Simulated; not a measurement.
The guess for Ti5Si2S was proposed by analogy with related compounds (I4/mcm, No. 140). Its size is a guess.

```xyz
16
Lattice="-3.1850 3.1850 5.8850 3.1850 -3.1850 5.8850 3.1850 3.1850 -5.8850" Properties=species:S:1:pos:R:3 pbc="T T T"
Ti    0.0000    0.0000    0.0000
Ti    0.0000    0.0000    5.8850
Ti    1.0574    4.2424   -1.7655
Ti    1.0574    4.2424    1.7655
Ti    2.1276    1.0574   -1.7655
Ti    1.0574    2.1276    4.1195
Ti    1.0574    2.1276    7.6505
Ti    2.1276    1.0574    1.7655
Ti    2.1276   -1.0574    7.6505
Ti    2.1276   -1.0574    4.1195
Si    2.3887    0.7963    5.8850
Si    0.7963    2.3887    0.0000
Si    3.9813    0.7963    0.0000
Si   -0.7963    2.3888    5.8850
S     0.0000    0.0000    8.8275
S     0.0000    0.0000    2.9425
```

Method: DFT PBE, scalar-relativistic, plane waves, PAW. Cutoff 420 eV, Gaussian smearing, Γ-centred meshes. Cell and atoms relax first on a coarse mesh, the cell is then made exact in the group found at 0.06 to 0.08 Å, and last on a converged mesh; the steps can't lower the symmetry of their start. Collinear spin, starting moments Ti 1.0 (×10) μB; the moments died out early, so the last step has no spin.

A guess keeps its type if space group and coordination stay and the shape of the cell changes little (axis ratios within about 15 %, angles within 6°); the volume may change.

Task: Does it keep its structure type, or change into something else?

Result: It keeps its type. The symmetry stays I4/mcm (No. 140). The volume per atom stays near 15.0 Å³. The shortest distance goes from 2.25 Å (Si–Si) to 2.40 Å (Si–Si). The ratio c/a of the conventional cell changes by a factor of 0.99. Counting neighbours within 15 % of an atom's shortest distance, the start has S 10, Si 9, Ti 4/6 and the end S 10, Si 9, Ti 4/6.

The last run used an 8×8×8 mesh for its 16-atom cell and Gaussian smearing of 0.10 eV. A later test with randomly moved atoms came back to the same energy, though modes that don't fit the test's cell weren't probed.

In counts of neighbours, a slash parts the counts of unlike sites.

Cost: of two of the runs behind this (PBE cell relaxation; inputs of 16 atoms), the shorter took 1.8 min of wall time and the longer 5.5 min, on one thread of Intel Xeon Platinum 8488C (Sapphire Rapids). Launch command: `dft run input.yaml --threads 1 --pin off --max-ram 2560MiB --backend cpu --events-out ev --progress --plain --runs-dir out`. The hosts were shared with other jobs. The program was a development build.
